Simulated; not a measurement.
The calculation used DFT PBE, scalar-relativistic, plane waves, PAW. All cells share a 420 eV cutoff and Γ-centred k meshes spaced at most about 0.3 Å⁻¹ (about 0.25 or finer for metals, 2π included). No spin polarisation in the final relaxations.

Temperature and zero-point effects are left out.

Two relaxed structures of NaBe4:

A.

```
Na Be
1.0
     5.29022    0.00000    0.00000
     0.00000    5.29022    0.00000
     0.00000    0.00000    4.18665
Na Be
2 8
Direct
  0.00000 0.00000 0.25000
  0.00000 0.00000 0.75000
  0.20439 0.47667 0.00000
  0.52333 0.20439 0.00000
  0.79561 0.52333 0.00000
  0.47667 0.79561 0.00000
  0.79561 0.47667 0.50000
  0.47667 0.20439 0.50000
  0.20439 0.52333 0.50000
  0.52333 0.79561 0.50000
```

B.

```
Na Be
1.0
    -2.71564    2.71564    1.95548
     2.71564   -2.71564    1.95548
     2.71564    2.71564   -1.95548
Na Be
1 4
Direct
  0.00000 0.00000 0.00000
  0.18629 0.50000 0.68629
  0.81371 0.50000 0.31371
  0.50000 0.18629 0.68629
  0.50000 0.81371 0.31371
```

Problem. Which would you expect to be lower, and how large is the difference?

Solution. B is lower, by 138 meV/atom. A has space group P4/mcc (No. 124), 11.7 Å³/atom and no gap on its mesh; B has space group I4/mmm (No. 139), 11.5 Å³/atom and no gap. Counting all near atoms (those within 1.25 times the shortest distance at each site; a plus sign parts nearer from farther groups), A has Na 2, Be 5 and B has Na 8+8, Be 1+6. Even the lower one lies +0.58 eV/atom against the reference forms of the elements (uncorrected), so neither is stable at this level. Both come from invented guesses. A third cell relaxed alike, in P-3m1, lies 134 meV/atom below the lower of the two.

Cells relaxed within their symmetry can be saddle points.

Cost: 3 of the runs behind this (PBE cell relaxation; inputs of 5 to 10 atoms) needed 23 to 53 s of wall time each, on one thread of Arm Neoverse V2. Launch command: `dft run input.yaml --threads 1 --pin off --max-ram 2560MiB --backend cpu --events-out ev --progress --plain --runs-dir out`. The hosts were shared with other jobs. The program was a development build.
